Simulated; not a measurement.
All numbers below come from DFT PBE, scalar-relativistic, plane waves, PAW. Settings: cutoff 420 eV, Γ-centred meshes spaced at most about 0.3 Å⁻¹, and about 0.25 Å⁻¹ or finer for metals (2π included), Gaussian smearing. Spin is collinear in cells that carry moments; the others ran without spin or lost their moments.

All energies are static (0 K, no zero-point motion).

**Question.** Order these relaxed structures of La₄NbO₃ by energy, lowest first, with the energy over the lowest of them.
A.
(parallel moments up to 1.2 μB)
```xyz
8
Lattice="3.7888 0.0000 0.0000 -1.8944 3.2812 0.0000 0.0000 0.0000 14.5192" Properties=species:S:1:pos:R:3 pbc="T T T"
La    0.0000    2.1875    1.5441
La    1.8944    1.0937    4.9373
La    1.8944    1.0937   12.9751
La    0.0000    2.1875    9.5818
Nb    0.0000    0.0000    7.2596
O     1.8944    1.0937    2.4581
O     0.0000    2.1875   12.0610
O     0.0000    0.0000    0.0000
```

B.
(no moments)
```xyz
8
Lattice="3.9864 0.0000 0.0000 0.0000 8.6102 0.0000 0.0000 0.0000 5.6530" Properties=species:S:1:pos:R:3 pbc="T T T"
La    0.0000    0.0000    0.5903
La    1.9932    6.1908    2.6747
La    0.0000    4.3051    5.6213
La    1.9932    2.4194    2.6747
Nb    1.9932    0.0000    4.0203
O     0.0000    6.1290    1.3916
O     1.9932    4.3051    4.2475
O     0.0000    2.4812    1.3916
```

C.
(parallel moments up to 0.9 μB)
```xyz
8
Lattice="3.9221 0.0000 0.0000 -1.9611 3.3967 0.0000 0.0000 0.0000 15.1326" Properties=species:S:1:pos:R:3 pbc="T T T"
La    0.0000    0.0000    0.1467
La    0.0000    0.0000    8.7997
La    0.0000    2.2644    5.1633
La    0.0000    2.2644   11.9809
Nb    0.0000    0.0000    2.9739
O     0.0000    0.0000   11.3202
O     0.0000    2.2644   14.4080
O     0.0000    2.2644    9.3815
```

**Answer.** A (0 meV/atom), B (109 meV/atom), C (125 meV/atom). Forms: A P-3m1; B Pmm2; C P3m1. Counting O atoms around La and Nb (those within 1.25 times the shortest such distance or 1.15 times the sum of covalent radii, 1.27 where that leaves under three; a plus sign parts nearer from farther groups; the shortest distance is added where it exceeds 1.18 times the sum of covalent radii; a slash parts the counts of unlike sites): A has La 1/3+3, Nb 6+6 from 5.3 Å; B has La 2/3/4, Nb 10 from 4.1 Å; C has La 1 from 4.2 Å/3/4/5, Nb 3 from 4.3 Å. All come from invented guesses. The lowest form computed isn't among them: it has space group R-3m (No. 166), 20.1 Å³/atom and lies 9 meV/atom below the best shown.

The k mesh leaves some 4 meV/atom of noise in the energy of each metallic cell. In Pmm2 an odd number of electrons in the primitive cell allows no gap without spin; a larger cell or a magnetic state could open one. A magnetic state wasn't ruled out in cells without spin, among them Pmm2. The magnetic state reached may not be the lowest. Cells relaxed within their symmetry can be saddle points. Some candidate types were left out of the draw beforehand, so a known form may be missing.
